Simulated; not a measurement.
CuO:

```
CELL_PARAMETERS angstrom
2.83633 0.00000 0.00000
-1.41816 2.45633 0.00000
0.00000 0.00000 2.76811
ATOMIC_POSITIONS crystal
Cu 0.00000 0.00000 0.00000
O 0.66667 0.33333 0.50000
```

Measurements of this composition are mostly on another form, of space group No. 15.

Base run:

- Program: an electronic-structure code
- Functional: PBE
- Potentials or basis: built-in PAW
- Cutoff: 420 eV (not typed: the program's choice for these potentials)
- k mesh: 11 × 11 × 10
- Occupations: fermi-dirac, width 0.05 eV
- Spin: no spin polarisation

Its results: band gap on the k mesh none (metal or under the smearing width); pressure -0.5 GPa.

Question: After a change of settings the same cell gave: band gap on the k mesh none (metal or under the smearing width); pressure 7.2 GPa. Which change was it?
A. potentials or basis from built-in PAW to PseudoDojo standard (PBE files); cutoff from 420 eV (not typed: the program's choice for these potentials) to 1252 eV
B. functional from PBE to LDA
C. cutoff from 420 eV (not typed: the program's choice for these potentials) to 500 eV
D. functional from PBE to BLYP

Answer: D.

BLYP binds less tightly than PBE, so the same cell stands under more pressure.

Caveats: an odd number of electrons without spin polarisation forces a metal; a magnetic or distorted state may lie lower; the run has no spin polarisation; semilocal functionals often make such compounds metallic where correlation or magnetic order opens a gap, which also shifts bond lengths; the PAW data sets come from PBE, with cores solved anew for the run's functional, which leaves a small shift of forces and pressure (some runs).

Cost: 13 timed runs behind this (inputs of 2 atoms) needed 0.49 to 12 s of wall time each (median 4.5 s), on 2 threads of Arm Neoverse V1 or Arm Neoverse V2. Among them: PBE single point (4 runs), 0.49 to 2.3 s each; BLYP band structure, 3.2 s; LDA band structure, 5 s; PBE band structure, 12 s. Launch command: `dft run input.yaml --threads 2 --pin off --max-ram 5632MiB --backend cpu --events-out ev --progress --plain --runs-dir out`. Each time covers all that its run computed. The hosts were shared, and the program was a development build.
